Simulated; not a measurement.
Notes on KRbLa₂S₄

```
CELL_PARAMETERS angstrom
6.41713 3.52791 -0.15922
-2.32149 3.84392 -0.03723
2.03450 1.04194 7.33763
ATOMIC_POSITIONS crystal
S 0.25142 0.50539 0.69354
S 0.74697 0.00438 0.72393
S 0.22631 0.98155 0.29505
S 0.76270 0.52043 0.27783
La 0.99794 0.47122 0.50451
La 0.49456 0.02395 0.49757
K 0.01322 0.02531 0.00473
Rb 0.50987 0.50044 0.99729
```

Level: PBE, no spin polarisation; 420 eV; 3×4×3 (shifted by 0, 0.5, 0.5 steps) mesh; fermi-dirac occupations (width 0.1 eV); the program, fixed geometry.

**Stress.** The pressure is 0.2 GPa (compression positive), so with the atoms held at these fractions the cell is close to zero pressure; the forces are large, so a full relaxation may end otherwise. The principal stresses -2.7, -1.3, 4.8 GPa differ, so its shape would change too.
**Electronic structure.** The gap on the k mesh is 2.70 eV; the mesh may miss the band edges, so the true gap of this level can be smaller.
**Forces.** The largest is on S1: 1.43 eV/Å, components (1.13, 0.77, 0.41). It makes 166° with the line to a nearest neighbour, La5 at 2.65 Å, pointing away from it.
**Formation energy.** -1.84 eV an atom against the elements' usual phases (free molecules for gases, crystals otherwise, with no correction for O₂ or N₂), so it is bound against them; other compounds may still compete. Relaxing would lower it.
**Band edges.** Within 0.7 eV of the edges, the states project mainly on S p (87 %) below the gap and on La f (65 %) and La d (27 %) above it.
**Contacts.** S–La at 2.65 Å: least valence density 0.44 e/Å³ and ELF 0.32 there. S–K at 3.07 Å: least valence density 0.11 e/Å³ and ELF 0.07 there, a closed-shell (ionic or weak) contact. S–Rb at 3.20 Å: least valence density 0.11 e/Å³ and ELF 0.07 there, a closed-shell (ionic or weak) contact. These are pseudo-fields; inside the PAW spheres they differ from the all-electron ones.

Origin: a cell with a point defect, so it need not be a known compound. Caveats: an odd or shifted mesh can miss the band edges, so this level's true gap may be smaller; f levels without a U or exact exchange are poorly placed.

Run time: the run behind this (8 atoms in its input) needed 24 s (wall time) on 2 threads (processor not recorded). The program was a development build.
